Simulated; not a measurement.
Theory: DFT PBE, scalar-relativistic, plane waves, PAW. Cutoff 420 eV, Γ-centred meshes of about 0.25 Å⁻¹ or finer for metals and 0.3 Å⁻¹ for insulators (2π included), Gaussian smearing. No spin polarisation.

Temperature and zero-point effects are left out.

Two relaxed structures of PbW₂:

A. Space group P4/nmm (No. 129), tetragonal, a = 4.289 Å, c = 6.930 Å. Pb has 9 W at 3.05–3.19 Å; W on a site of symmetry -4m2 is surrounded by 4 W at 2.63 Å, 4 W at 3.03 Å and 4 Pb at 3.19 Å; W on a site of symmetry 4mm is surrounded by 4 W at 2.63 Å and 5 Pb at 3.05–3.15 Å.

B. Space group P6_3/mmc (No. 194), hexagonal, a = 3.179 Å, c = 13.624 Å. Around Pb lie 6 W at 3.10 Å and 6 Pb at 3.18 Å; W has 3 W at 2.57 Å, 3 Pb at 3.10 Å and 6 W at 3.18 Å.

Question: Which form is favoured at zero pressure, and by what margin per atom?

Answer: A is lower, by 93 meV/atom. A has the Cu2Sb type, space group P4/nmm (No. 129), 21.3 Å³/atom and no gap on its mesh; B has Pb and W ordered on hcp sites, space group P6_3/mmc (No. 194), 19.9 Å³/atom and no gap. Counting all near atoms (those within 1.25 times the shortest distance at each site; a plus sign parts nearer from farther groups; a slash parts the counts of unlike sites), A has Pb 9+4, W 4+5/4+8 and B has Pb 12, W 3+9. The lower one is the more open, so pressure narrows the difference. Even the lower one lies +0.66 eV/atom against the reference forms of the elements (uncorrected), so neither is stable at this level. Both come from trial cells of a structure search.

Spin–orbit coupling, which can matter for Pb and W, is left out. With atoms moved at random, A came back. B had no clear such test and can be a saddle point.

Wall time of the runs, where recorded: PBE cell relaxation (2 runs, 6 atoms), 1.7 to 2.7 min each on one thread; PBE phonon run, 8.2 min on 3 threads. They ran on Arm Neoverse V1. Launch command of the longest: `dft run input.yaml --threads 3 --pin off --max-ram 7680MiB --backend cpu --events-out ev --progress --plain --runs-dir out`. The times give a sense of scale, and aren't a controlled comparison. The hosts were shared with other jobs. The program was a development build.
